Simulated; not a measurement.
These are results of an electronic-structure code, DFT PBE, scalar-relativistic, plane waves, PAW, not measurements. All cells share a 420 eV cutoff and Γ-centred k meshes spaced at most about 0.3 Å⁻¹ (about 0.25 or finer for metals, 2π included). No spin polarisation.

Temperature and zero-point effects are left out.

Compare these two cells of Sn2TeO3, each relaxed at this level.

A.

```
CELL_PARAMETERS angstrom
5.88825 0.00000 0.00000
-2.94412 5.09937 0.00000
0.00000 0.00000 3.10469
ATOMIC_POSITIONS crystal
Sn 0.33333 0.66667 0.00000
Sn 0.66667 0.33333 0.00000
Te 0.00000 0.00000 0.00000
O 0.50000 0.00000 0.50000
O 0.50000 0.50000 0.50000
O 0.00000 0.50000 0.50000
```

B.

```
CELL_PARAMETERS angstrom
6.30167 0.00000 0.00000
-3.15083 5.45740 0.00000
0.00000 0.00000 3.14466
ATOMIC_POSITIONS crystal
Sn 0.66667 0.33333 0.42835
Sn 0.33333 0.66667 0.42835
Te 0.00000 0.00000 0.07769
O 0.00000 0.50000 0.07854
O 0.50000 0.00000 0.07854
O 0.50000 0.50000 0.07854
```

Problem. Which form is favoured at zero pressure, and by what margin per atom?

Solution. A is lower, by 53 meV/atom. A has space group P6/mmm (No. 191), 15.5 Å³/atom and no gap on its mesh; B has space group P6mm (No. 183), 18.0 Å³/atom and no gap. Counting O or Te atoms around Sn (for each partner element, those within 1.25 times its shortest distance or 1.15 times the sum of covalent radii, where it is the nearest in units of that sum or under 1.3), A has Sn 9 and B has Sn 3. The denser one is the lower, and pressure would at first widen the difference. Both come from invented guesses. The lowest form computed isn't among them: it has space group P-4m2 (No. 115), 18.2 Å³/atom and lies 103 meV/atom below the best shown.

Spin–orbit coupling, which can matter for Te, is left out. Cells relaxed within their symmetry can be saddle points. Some types were kept out of the candidates beforehand, so the set may lack a known form.
